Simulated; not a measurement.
Li₂O (Fm-3m): G0W0 and the choice of datasets

```
O Li
1.0
     0.00000    2.22915    2.22915
     2.22915    0.00000    2.22915
     2.22915    2.22915    0.00000
O Li
1 2
Direct
  0.00000 0.00000 0.00000
  0.25000 0.25000 0.25000
  0.75000 0.75000 0.75000
```

Held fixed:

* orbitals: r²SCAN
* k mesh: 4×4×4
* empty bands: 143
* response cutoff: 200 eV
* frequencies: contour deformation
* q → 0 term: analytic weight of Carrier, Rohra and Görling
* band sums: cut at the band count

The gap is read from Γ to k = (0, -0.5, -0.5), linearised, between the Kohn-Sham band edges among the points solved. The direct gap is read between the top filled and lowest empty Kohn-Sham band at Γ. ε∞ is the electronic dielectric constant on this mesh.

| datasets, wave cutoff | KS gap (eV) | G0W0 gap (eV) | direct at Γ (eV) | ε∞ |
| --- | --- | --- | --- | --- |
| all-electron, 4620 eV | 5.93 | 8.00 | 9.11 | 2.5 |
| hard PAW, 700 eV | 5.93 | 8.00 | 9.10 | 2.5 |
| hand-made PAW, accurate, 900 eV | 5.93 | 8.00 | 9.10 | 2.5 |
| hand-made PAW, 1050 eV | 5.93 | 8.00 | 9.11 | 2.5 |
| JTH PAW, 700 eV | 5.91 | 7.91 | 9.00 | 2.5 |
| soft PAW (1st gen.), 500 eV | 5.93 | 7.96 | 9.05 | 2.5 |
| norm-conserving, 1290 eV | 5.92 | 7.94 | 9.06 | 2.5 |

Farthest from all-electron, 4620 eV in the G0W0 gap: JTH PAW, 700 eV (-0.10 eV). The nearest differs by 0.002 eV.

The cell is a model at fixed atoms and needn't be the relaxed known crystal. The PAW or pseudopotential files were made with PBE. Soft PAW datasets can miss an all-electron G0W0 gap by more than 5 %. With norm-conserving pseudopotentials the core–valence exchange is only approximate, which can shift gaps by tenths of an eV and RPA lattice constants by most of a per cent. Points k are given in fractions of the reciprocal vectors. The mesh is coarse, so these are values at the stated settings, not converged ones. Band sums or response are cut, so the gap isn't at its basis limit. The gap is read on the mesh, and the crystal's band edges can lie off it. With r²SCAN or HSE06 the Kohn-Sham levels are generalised ones.
